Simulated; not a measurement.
Polymorphs of HfSi2B2

Method: DFT PBE, scalar-relativistic, plane waves, PAW. Settings: cutoff 420 eV, Γ-centred meshes spaced at most about 0.3 Å⁻¹, and about 0.25 Å⁻¹ or finer for metals (2π included), Gaussian smearing. No spin polarisation.

Energies over the elements count from the elements' standard structures at the same level, with no fitted energy shifts.

These are static total energies at zero pressure. The comparison covers the computed candidates alone. These runs have no spin–orbit coupling, which can matter for Hf.

Invented guesses were relaxed alike, and ends that match in structure were merged. ΔE counts from the first row. Coordination counts B atoms around Hf and Si (those within 1.25 times the shortest such distance or 1.15 times the sum of covalent radii; the shortest distance is added where it is long for a bond; a slash parts the counts of unlike sites). The ends were matched against large subsets of the Crystallography Open Database and the Materials Project, so a missing match doesn't prove that a structure is unreported.

| # | reached from | type and space group | atoms | Å³/atom | coordination | ΔE (meV/atom) | gap on mesh (eV) | in databases |
| --- | --- | --- | --- | --- | --- | --- | --- | --- |
| 1 | a relaxed cell, shaken at random and relaxed again | P-1 (No. 2) | 10 | 12.6 | Hf 5, Si 3/4 | 0 | 0.00 | no match |
| 2 | PrSi2Ag2 type (I4/mmm) | I4/mmm (No. 139) | 5 | 11.3 | Hf 8, Si 4 | 152 | 0.00 | no match |
| 3 | SmCo2Ge2 type (I4/mmm) | I4/mmm (No. 139) | 5 | 12.3 | Hf 8, Si 4 | 362 | 0.00 | no match |
| 4 | random cell | Pn-3m (No. 224) | 10 | 17.2 | Hf 4, Si 6 from 2.8 Å | 1042 | 0.00 | no match |
| 5 | random cell | P-6m2 (No. 187) | 5 | 15.0 | Hf 6, Si 6 from 2.6 Å/6 from 2.9 Å | 1158 | 0.00 | no match |
| 6 | random cell | P6/mmm (No. 191) | 5 | 20.2 | Hf 6, Si 6 from 3.5 Å | 1366 | 0.00 | no match |

The lowest: Space group P-1 (No. 2), triclinic, a = 3.352 Å, b = 4.705 Å, c = 8.435 Å, α = 94.1°, β = 97.5°, γ = 105.9°. Around Hf lie 2 B at 2.39–2.40 Å, 1 B at 2.56 Å, 2 B at 2.72–2.73 Å, 4 Si at 2.72–2.81 Å and 3 Si at 3.00–3.06 Å; Si on its first site has 4 B at 2.05–2.22 Å, 1 Si at 2.40 Å, 1 Hf at 2.74 Å and 2 Hf at 3.00–3.06 Å; Si on its second site has 3 B at 2.00–2.22 Å, 1 Si at 2.60 Å, 3 Hf at 2.72–2.81 Å, 1 B at 2.91 Å, 2 Si at 2.97–3.01 Å and 1 Hf at 3.06 Å; B on its first site has 1 B at 1.72 Å, 2 Si at 2.05–2.09 Å, 1 Si at 2.22 Å, 1 Hf at 2.40 Å and 1 Hf at 2.56 Å; around B on its second site lie 4 Si at 2.00–2.22 Å, 1 Hf at 2.39 Å and 2 Hf at 2.72–2.73 Å. Its energy over the elements is −0.03 eV/atom. Whether it is stable depends on the other phases of the system, which aren't compared here. An observed structure of this formula, if there is one, may be missing.

```yaml
crystal:
  lattice:
    - [3.35181, 0.00000, 0.00000]
    - [-1.29041, 4.52470, 0.00000]
    - [-1.09837, -0.94191, 8.30992]
  atoms:
    - { symbol: Hf, position: [0.54533, 0.64868, 0.72729] }
    - { symbol: Hf, position: [0.45467, 0.35132, 0.27271] }
    - { symbol: Si, position: [0.52476, 0.80745, 0.08319] }
    - { symbol: Si, position: [0.80812, 0.22387, 0.57086] }
    - { symbol: Si, position: [0.47524, 0.19255, 0.91681] }
    - { symbol: Si, position: [0.19188, 0.77613, 0.42914] }
    - { symbol: B, position: [0.06689, 0.45798, 0.90812] }
    - { symbol: B, position: [0.74941, 0.95658, 0.33679] }
    - { symbol: B, position: [0.93312, 0.54202, 0.09188] }
    - { symbol: B, position: [0.25059, 0.04342, 0.66321] }
```

The second: Space group I4/mmm (No. 139), tetragonal, a = 3.480 Å, c = 9.323 Å. Hf is surrounded by 8 B at 2.60 Å and 8 Si at 2.91 Å; Si has 4 B at 2.30 Å, 4 Si at 2.46 Å and 4 Hf at 2.91 Å; B has 1 B at 1.66 Å, 4 Si at 2.30 Å and 4 Hf at 2.60 Å. Counting B atoms around Hf and Si, the first has Hf 5, Si 3/4 and the second has Hf 8, Si 4. The first holds Si–Si pairs (shortest 2.40 Å) and B–B pairs (shortest 1.72 Å); the second holds Si–Si nets (shortest 2.46 Å) and B–B pairs (shortest 1.66 Å). Shaken at random and relaxed again, row 3 falls into row 1, 0.36 eV/atom lower, so it is a saddle point or a shallow minimum. Cells without such a test can be saddle points. Some structure types and database cells were kept out of the candidates from the start, so a known form may be missing.
